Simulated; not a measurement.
Level of theory: DFT PBE, scalar-relativistic, plane waves, PAW. Settings: cutoff 420 eV, Γ-centred meshes spaced at most about 0.3 Å⁻¹, and about 0.25 Å⁻¹ or finer for metals (2π included), Gaussian smearing. No spin polarisation.

Temperature and zero-point effects are left out.

Two forms of Sr4Ir were relaxed alike.

A.

```
Sr Ir
1.0
    -3.74963    3.74963    3.74963
     3.74963   -3.74963    3.74963
     3.74963    3.74963   -3.74963
Sr Ir
4 1
Cartesian
  1.7054 1.7054 1.7054
  -2.0443 2.0443 2.0443
  2.0443 2.0443 -2.0443
  2.0443 -2.0443 2.0443
  0.0000 0.0000 0.0000
```

B.

```
Sr Ir
1.0
     5.99229    0.00000    0.00000
     0.00000    5.99229    0.00000
     0.00000    0.00000    5.99229
Sr Ir
4 1
Cartesian
  0.0000 2.9961 2.9961
  2.9961 0.0000 2.9961
  2.9961 2.9961 0.0000
  0.0000 0.0000 0.0000
  2.9961 2.9961 2.9961
```

Question: Which would you expect to be lower, and how large is the difference?

Answer: B is lower, by 164 meV/atom. A has space group I-43m (No. 217), 42.2 Å³/atom and no gap on its mesh; B has space group Pm-3m (No. 221), 43.0 Å³/atom and no gap. Counting all near atoms (those within 1.25 times the shortest distance at each site; a plus sign parts nearer from farther groups; a slash parts the counts of unlike sites), A has Sr 1+1, Ir 4+4 and B has Sr 2/12+8, Ir 6. In A, Sr is surrounded by 1 Ir at 2.95 Å, 1 Ir at 3.54 Å and 6 Sr at 3.78 Å; Ir is surrounded by 4 Sr at 2.95 Å and 4 Sr at 3.54 Å. In B, Sr on a site of symmetry 4/mmm is surrounded by 2 Ir at 3.00 Å and 12 Sr at 4.24 Å; around Sr on a site of symmetry m-3m lie 12 Sr at 4.24 Å; around Ir lie 6 Sr at 3.00 Å. Both come from invented guesses. Shaken at random and relaxed again, B came back. Checks on B: no imaginary mode at Γ (other wave vectors untested).

These runs have no spin–orbit coupling, which can matter for Ir. Cells without such a test can be saddle points.
